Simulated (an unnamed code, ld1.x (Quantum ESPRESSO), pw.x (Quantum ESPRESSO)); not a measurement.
## Be (Z = 4): does the TM potential hold in the solid?

| Item | Value |
| --- | --- |
| Element | beryllium |
| Generator | ld1.x (Quantum ESPRESSO) 7.5 |
| Type | norm-conserving Troullier–Martins (Kleinman–Bylander form) |
| Functional | LDA (PW92) |
| Relativity | scalar-relativistic |
| Frozen core | [He] |
| Valence charge | 2 |
| Reference configuration | 2s2 2p0 |
| Partial waves | 2p (bound, empty): rc 3.50 bohr; 3d channel at 0.05 Ry: rc 2.80 bohr; 2s (bound): rc 1.95 bohr |
| Local potential | the s channel |
| Core correction | a·sin(br)/r model core inside 1.65 bohr |

Crystal test: diamond Be in pw.x 7.5, no spin, 10³ k-points, Fermi–Dirac smearing 0.01 Ry, cutoffs 50/200 Ry. The reference is all-electron LAPW (unnamed code) with the same functional, mesh and smearing; V0 and B0 come from Birch–Murnaghan fits to the pressures at five volumes. Errors are pseudo minus all-electron; Δ is the rms difference of the E(V) curves that follow from these fits, minima aligned, over ±6 % about the mean V0. Mesh and smearing are coarse, so the numbers serve the comparison and aren't converged zero-temperature values; the lattice is a test structure that the element need not adopt.

```csv
V (Å³/atom),P all-electron (GPa),P pseudo (GPa)
13.387,2.58,-2.13
13.740,1.18,-3.13
14.092,-0.06,-4.03
14.444,-1.18,-4.83
14.797,-2.19,-5.54
```

All-electron: a0 = 4.829 Å (V0 = 14.07 Å³/atom), B0 = 47.4 GPa.

Pseudopotential: mean pressure error (GPa): -4.00. The pressure does not cross zero within the volumes sampled, so no fit is given. The largest radius (3.50 bohr) exceeds half the bond length (1.98 bohr), so the spheres overlap, which is one possible source of error among others. This is a poor potential for the solid.

**Question.** At the middle volume, how do free energy and pressure move when the wave cutoff is lowered (ecutrho kept at four times it)?

**Answer.**

```tsv
cutoff (Ry)	shift of F (meV/atom)	shift of P (GPa)
22	+10.7	-0.10
30	+2.9	-0.14
40	+0.1	-0.00
```

The run at the middle volume (47 k-points, 6 iterations) took about 6.3 s on one core of a shared host (Neoverse-N1, 64 threads, 498 GiB, load 18).
